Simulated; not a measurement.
Method: DFT PBE, scalar-relativistic, plane waves, PAW. Settings: cutoff 420 eV, Γ-centred meshes spaced at most about 0.3 Å⁻¹, and about 0.25 Å⁻¹ or finer for metals (2π included), Gaussian smearing. Collinear spin in cells that started with moments and kept them past the coarse steps, no spin elsewhere.

These are static total energies at zero pressure.

Two forms of Sc2Mo were relaxed alike.

A. (no spin)

```yaml
crystal:
  lattice:
    - [3.21023, 0.00000, 0.00000]
    - [0.00000, 3.21023, 0.00000]
    - [0.00000, 0.00000, 6.84075]
  atoms:
    - { symbol: Sc, position: [0.50000, 0.50000, 0.24356] }
    - { symbol: Sc, position: [0.50000, 0.50000, 0.75644] }
    - { symbol: Mo, position: [0.00000, 0.00000, 0.00000] }
```

B. (site moments Mo 0.2 (×2) μB)

```yaml
crystal:
  lattice:
    - [6.93515, 0.00000, 0.00000]
    - [0.00000, 6.93515, 0.00000]
    - [0.00000, 0.00000, 3.04560]
  atoms:
    - { symbol: Sc, position: [0.73141, 0.73141, 0.00000] }
    - { symbol: Sc, position: [0.76859, 0.23141, 0.50000] }
    - { symbol: Sc, position: [0.26859, 0.26859, 0.00000] }
    - { symbol: Sc, position: [0.23141, 0.76859, 0.50000] }
    - { symbol: Mo, position: [0.50000, 0.50000, 0.50000] }
    - { symbol: Mo, position: [0.00000, 0.00000, 0.00000] }
```

Question: Which form is favoured at zero pressure, and by what margin per atom?

Answer: A is lower, by 249 meV/atom. A has space group P4/mmm (No. 123), 23.5 Å³/atom and no gap on its mesh; B has space group P4_2/mnm (No. 136), 24.4 Å³/atom and no gap. Counting all near atoms (those within 1.25 times the shortest distance at each site; a plus sign parts nearer from farther groups), A has Sc 4+6, Mo 8+4 and B has Sc 3+2, Mo 6+2. Their magnetic states differ too. The denser one is the lower, and pressure would at first widen the difference. Even the lower one lies +0.31 eV/atom against the reference forms of the elements (uncorrected), so neither is stable at this level. In A, Sc is surrounded by 4 Mo at 2.82 Å and 6 Sc at 3.21–3.51 Å; Mo is surrounded by 8 Sc at 2.82 Å and 4 Mo at 3.21 Å. In B, Sc has 3 Mo at 2.63–2.73 Å and 2 Sc at 3.05 Å; Mo is surrounded by 6 Sc at 2.63–2.73 Å and 2 Mo at 3.05 Å. Both come from invented guesses. A third cell relaxed alike, in P6/mmm, lies 46 meV/atom below the lower of the two.

The magnetic state reached may not be the lowest. Cells relaxed within their symmetry can be saddle points. Some types were kept out of the candidates beforehand, so the set may lack a known form.

Cost: 3 of the runs behind this (PBE cell relaxation; inputs of 3 to 6 atoms) took 87 s to 12 min of wall time each, on one thread of AMD EPYC (Zen 3). Launch command: `dft run input.yaml --threads 1 --pin off --max-ram 2560MiB --backend cpu --events-out ev --progress --plain --runs-dir out`. The hosts were shared with other jobs. The program was a development build.
